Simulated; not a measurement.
Energy ranking of GaAgI3 structures

Theory: DFT PBE, scalar-relativistic, plane waves, PAW. Settings: cutoff 420 eV, Γ-centred meshes spaced at most about 0.3 Å⁻¹, and about 0.25 Å⁻¹ or finer for metals (2π included), Gaussian smearing. No spin polarisation.

Energies over the elements count from the elements' standard structures at the same level, with no fitted energy shifts.

Temperature and zero-point effects are left out. Larger cells and other orderings weren't all tried, so the list isn't exhaustive. The k mesh leaves some 4 meV/atom of noise in the energy of each metallic cell. No dispersion correction is applied, so the spacing and binding between layers, chains or molecules are poorly described (P-31m), and this can change margins and order among such cells. These runs have no spin–orbit coupling, which can matter for I. In I4mm, P4/mmm, R3m, P4mm an odd number of electrons in the primitive cell allows no gap without spin; a larger cell or a magnetic state could open one. A magnetic state wasn't ruled out in cells without spin, among them I4mm, P4/mmm, R3m, P4mm. The reference form of I is held partly by dispersion forces, which this level lacks.

Invented guesses were relaxed alike, and ends that match in structure were merged. ΔE counts from the first row. Coordination counts I atoms around Ag and Ga (those within 1.25 times the shortest such distance or 1.15 times the sum of covalent radii; a plus sign parts nearer from farther groups; the shortest distance is added where it is long for a bond).

| # | reached from | type and space group | atoms | Å³/atom | coordination | ΔE (meV/atom) | gap on mesh (eV) |
| --- | --- | --- | --- | --- | --- | --- | --- |
| 1 | HgAsO3 type (P-31m) | P-31m (No. 162) | 10 | 38.3 | Ga 6, Ag 3 | 0 | 0.00 |
| 2 | MnBO3 type (R-3c) | R-3c (No. 167) | 10 | 35.4 | Ga 6, Ag 3 | 10 | 0.00 |
| 3 | LaGe3Rh type (I4mm) | I4mm (No. 107) | 5 | 47.0 | Ga 1+4, Ag 5 | 15 | 0.00 |
| 4 | random cell | P4/mmm (No. 123) | 5 | 33.6 | Ga 8 from 3.5 Å, Ag 6 | 91 | 0.00 |
| 5 | random cell | R3m (No. 160) | 5 | 39.7 | Ga 3 from 3.1 Å, Ag 6 | 107 | 0.00 |
| 6 | BaTiO3 type (P4mm) | P4mm (No. 99) | 5 | 39.3 | Ga 4 from 3.3 Å, Ag 6 | 122 | 0.00 |

The lowest: Space group P-31m (No. 162), trigonal, a = 7.532 Å, c = 7.796 Å. Ga has 6 I at 3.03 Å; around Ag lie 3 I at 2.75 Å and 1 Ag at 3.11 Å; I is surrounded by 1 Ag at 2.75 Å and 2 Ga at 3.03 Å. Its energy over the elements is −0.27 eV/atom. It lies below the elements, which doesn't yet make it stable against other compounds or structures. An observed structure of this formula, if there is one, may be missing.

Space group P-31m (No. 162). a = 7.532 Å, b = 7.532 Å, c = 7.796 Å, α = 90.00°, β = 90.00°, γ = 120.00°
```tsv
atom	site	symmetry	x	y	z
Ga	2d	3.2	0.3333	0.6667	0.5000
Ag	2e	3.m	0.0000	0.0000	0.6997
I	6k	..m	0.3638	0.0000	0.7359
```

The second: Space group R-3c (No. 167), trigonal, a = 7.600 Å, c = 21.230 Å. Around Ga lie 6 I at 3.00 Å; Ag has 3 I at 2.78 Å; I is surrounded by 1 Ag at 2.78 Å and 2 Ga at 3.00 Å. Counting I atoms around Ag and Ga, the first and the second both have Ga 6, Ag 3. Cells relaxed within their symmetry can be saddle points.

```yaml
crystal:
  lattice:
    - [3.80022, 2.19406, 7.07673]
    - [-3.80022, 2.19406, 7.07673]
    - [0.00000, -4.38811, 7.07673]
  atoms:
    - { symbol: Ga, position: [0.50000, 0.50000, 0.50000] }
    - { symbol: Ga, position: [0.00000, 0.00000, 0.00000] }
    - { symbol: Ag, position: [0.75000, 0.75000, 0.75000] }
    - { symbol: Ag, position: [0.25000, 0.25000, 0.25000] }
    - { symbol: I, position: [0.75000, 0.38373, 0.11627] }
    - { symbol: I, position: [0.61627, 0.88373, 0.25000] }
    - { symbol: I, position: [0.88373, 0.25000, 0.61627] }
    - { symbol: I, position: [0.11627, 0.75000, 0.38373] }
    - { symbol: I, position: [0.38373, 0.11627, 0.75000] }
    - { symbol: I, position: [0.25000, 0.61627, 0.88373] }
```

Some types were kept out of the candidates beforehand, so the set may lack a known form.
